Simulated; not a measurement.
# Structure optimisation: chromium, hcp

Computed with DFT, RPBE, plane waves (420 eV) with PAW, scalar-relativistic. (PAW data from PBE, frozen cores regenerated.)

k-point mesh 14×14×8, Fermi-Dirac smearing 0.1 eV, no spin polarisation. Cell and atoms relax.

Starting structure:

```yaml
crystal:
  lattice:
    - [2.56926, 0.00000, 0.00000]
    - [-1.28463, 2.22504, 0.00000]
    - [0.00000, 0.00000, 4.19560]
  atoms:
    - { symbol: Cr, position: [0.33333, 0.66667, 0.25000] }
    - { symbol: Cr, position: [0.66667, 0.33333, 0.75000] }
```

Q: The pressure at the start is 3.4 GPa. By how much does the volume change?

A: From 11.99 to 12.19 Å³ per atom, 1.6 %. The final cell has a = 2.507 Å, c = 4.478 Å (c/a = 1.786).

Q: How much energy does the relaxation gain?

A: 41.2 meV per atom.

Spin polarisation is off here; a magnetic state may lie lower.

The RPBE relaxation behind this (2 atoms in its input) took 10 s (wall time) on 2 threads of Arm Neoverse V2. The host was shared, so the time is rough. The program was a development build.
